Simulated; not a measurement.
A relaxed cell of Al₃NiPd₂ is given with its symmetry left out. The cell was found from a structure generator's guess, not taken from experiment.

Method: DFT PBE, scalar-relativistic, plane waves, PAW. Cutoff 420 eV, Γ-centred mesh, Gaussian smearing, no spin polarisation.

```xyz
6
Lattice="2.9940 0.0000 0.0000 0.0000 2.9940 0.0000 0.0000 0.0000 9.2093" Properties=species:S:1:pos:R:3 pbc="T T T"
Al    0.0000    0.0000    5.9954
Al    0.0000    0.0000    0.0000
Al    0.0000    0.0000    3.2139
Ni    1.4970    1.4970    4.6047
Pd    1.4970    1.4970    7.6062
Pd    1.4970    1.4970    1.6031
```

Formation energies are uncorrected and refer to the elements' standard structures at the same level.

Task: Find its symmetry and describe it.

Result: P4/mmm (No. 123). Conventional cell: a = 2.994 Å, c = 9.209 Å. Al on a site of symmetry 4mm is surrounded by 4 Ni at 2.53 Å, 4 Pd at 2.66 Å, 1 Al at 2.78 Å, 4 Al at 2.99 Å and 1 Al at 3.21 Å; Al on a site of symmetry 4/mmm has 8 Pd at 2.66 Å, 4 Al at 2.99 Å and 2 Al at 3.21 Å; around Ni lie 8 Al at 2.53 Å, 4 Ni at 2.99 Å and 2 Pd at 3.00 Å; around Pd lie 8 Al at 2.66 Å, 4 Pd at 2.99 Å, 1 Ni at 3.00 Å and 1 Pd at 3.21 Å.

Task: What is its formation energy per atom?

Result: −0.78 eV/atom. A negative formation energy is needed for stability but isn't enough: competing phases decide.

Task: Is it a metal?

Result: Yes, bands cross the Fermi level on the 12×12×4 mesh.

The last run used a 12×12×4 mesh (in the run's order of axes) for its 6-atom cell and Gaussian smearing of 0.10 eV. Trial moments died out on the coarse mesh, so the last step has no spin; another magnetic start might hold. A structure relaxed within its symmetry needn't be a true minimum.

Wall-clock times with 6 atoms in the input, where recorded: PBE single point, 15 s; PBE cell relaxation (2 runs), 2 to 2.7 min each. They ran on one thread of Intel Xeon Platinum 8259CL (Skylake/Cascade Lake). Launch command: `dft run input.yaml --threads 1 --pin off --max-ram 2560MiB --backend cpu --events-out ev --progress --plain --runs-dir out`. Each time covers all that its run computed. The hosts were shared, so the times are rough. The program was a development build.
